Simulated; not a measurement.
input.yaml

```yaml
crystal:
  lattice:
    - [3.1325008903, 0.0, 0.0]
    - [-1.5662504451, 2.7128253484, 0.0]
    - [0.0, 0.0, 5.0848940941]
  atoms:
    - { symbol: Mg, position: [0.3333333333, 0.6666666667, 0.25] }
    - { symbol: Mg, position: [0.6666666667, 0.3333333333, 0.75] }
hamiltonian:
  xc: lda
  pseudopotentials:
    kind: paw
    paw:
      Mg: "pseudopotentials/Mg.paw"
basis:
  ecutwfc: 420
  fft_grid_basis: typed
kpoints:
  mp_grid: { grid: [12, 12, 6], shift: [0, 0, 0] }
magnetization:
  spin_polarized: false
scf:
  occupations: { method: gaussian, width: 0.6 }
  lower_state_search: "off"
output:
  stress: true
```

and its output:

```
Warning: the record states the generating functional pbe (its physics header spells it `PBE`), which answers neither for hamiltonian.xc's functional nor for the lda family's — results may be inconsistent (PPs are generated against a specific XC)
Engine: dft, aarch64-unknown-linux-gnu
Pseudopotentials: kind: paw
Pseudopotential: Mg, paw, valence charge 10, recommended cutoff 420 eV (normal) 
Functional definition: SPW92
  exchange = slater_x
  correlation = pw_c
Crystal: 2 atoms, lattice volume = 43.211 Å³
Basis set: ecut = 420 eV, 833 PW (Γ)
Bands: 14, of which v1, the nominal top of the filled ones, is band 10 counted from 1 (9 counted from 0)
Symmetry: 24 space group operations
Space group: P63/mmc (ITA 194), of the structure as read, at distance tolerance 3.5e-5 Å
k-points: 76 of 864
Non-local potential: Mg, projectors of the file, l = 0: 3, l = 1: 2, l = 2: 1
PAW form: soft (Blöchl's): semilocal exchange-correlation on the pseudo side does not see the compensation charge
PAW frozen core: Mg, regenerated for the run's functional, and the local potential with it (the file was generated under x = pbe(κ = 0.804, μ = 0.2195149727645171), c = pbe(β = 0.06672455060314922))
PAW one-centre angular grid: Mg, 110 points (default); XC on 64 Gauss nodes
Initial density: superposition of atomic densities (neutral atoms: chi_scale 0, normalization atom), corrected by the library's trained network
Initial wavefunctions: pseudopotential atomic-orbital guess
Functional: x = slater, c = lda
SCF iter   1: F=—  HF=-3803.288022 eV  |F-HF|=—  |Δ(HF+E_count)|=         —  Δρ=6.49e-3  dr2=6.26e-3  ethr=1.77e-3  ⟨swp⟩=5.0  Hψ=4918  notcnv=0
SCF iter   2: F=—  HF=-3803.280538 eV  |F-HF|=—  |Δ(HF+E_count)|=   7.48e-3  Δρ=2.55e-3  dr2=1.34e-3  ethr=3.13e-5  ⟨swp⟩=2.0  Hψ=2396  notcnv=0
SCF iter   3: F=—  HF=-3803.280052 eV  |F-HF|=—  |Δ(HF+E_count)|=   4.86e-4  Δρ=4.42e-4  dr2=7.04e-5  ethr=6.70e-6  ⟨swp⟩=2.0  Hψ=1672  notcnv=0
SCF iter   4: F=—  HF=-3803.280067 eV  |F-HF|=—  |Δ(HF+E_count)|=   1.46e-5  Δρ=3.19e-5  dr2=1.91e-7  ethr=3.52e-7  ⟨swp⟩=1.0  Hψ=1066  notcnv=0
iter 5 did not close the SCF: its close was put off for the readings that it lacked (scf_convergence_deferred on its scf_iter line)
SCF iter   5: F=-3803.280067 eV  HF=-3803.280067 eV  |F-HF|=6.68e-9  |Δ(HF+E_count)|=   1.06e-7  Δρ=3.50e-6  dr2=2.89e-9  ethr=9.54e-10  ⟨swp⟩=2.0  Hψ=1878  notcnv=0
SCF iter   6: F=-3803.280067 eV  HF=-3803.280067 eV  |F-HF|=1.77e-11  |Δ(HF+E_count)|=   4.04e-9  Δρ=1.75e-7  dr2=1.01e-11  ethr=1.44e-11  ⟨swp⟩=1.6  Hψ=3281  notcnv=0
SCF 1 converged in 6 iterations: F = -3803.280067 eV  dr2 = 1.01e-11
SCF converged after 6 iterations
Free energy (F): -3803.280067 eV
Harris-Foulkes:  -3803.280067 eV  (|F-HF|=1.77e-11)
Internal energy: -3803.137593 eV  (E = F + TS)
E sigma→0 (E₀):  -3803.208830 eV
Entropy (-TS):   -0.142474 eV (-71.237 meV/atom)
Fermi energy:    5.958844 eV
--- Per-component energies (eV) ---
  E_band       = -705.086957
  E_kinetic    = 151.238345
  E_local      = -3192.417211  (includes V_loc(G=0)·N_el)
  E_nonlocal   = 193.268517
  E_hartree    = 1137.067149
  E_xc         = -56.843937
  E_vxc        = -73.900170  (∫ρ·V_xc dr)
  E_paw        = -542.558638  (= ΣΔE_a)
  E_vpaw       = -57.410568  (= ΣTr[D̂ρ^β])
  E_aug_tail   = 0.000000  (compensation charges beyond the density's cutoff)
  E_ewald      = -1493.192777
  E_core_change = 0.300959  (= ΣΔE_core)
  E_smearing   = -0.142474  (= −TS)
  E_closure    = -0.000000  (closes the sum)
  Σ components = -3803.280067   (vs F -3803.280067, Δ=0.00e0)
--- Stress (GPa, compression-positive) ---
        0.298884       0.000000       0.000000
        0.000000       0.298884       0.000000
        0.000000       0.000000       0.048388
  P = ⅓ Tr σ = 0.2154 GPa (2.154 kbar)
```

Launched by

```sh
dft run input.yaml --threads 2 --pin off --max-ram 5120MiB --backend cpu --events-out ev --progress --plain --runs-dir out
```

On 2 threads of Arm Neoverse V1 (shared host) this took about 1.1 s of wall time and 2 s of CPU time, with 0.29 GiB at the peak.
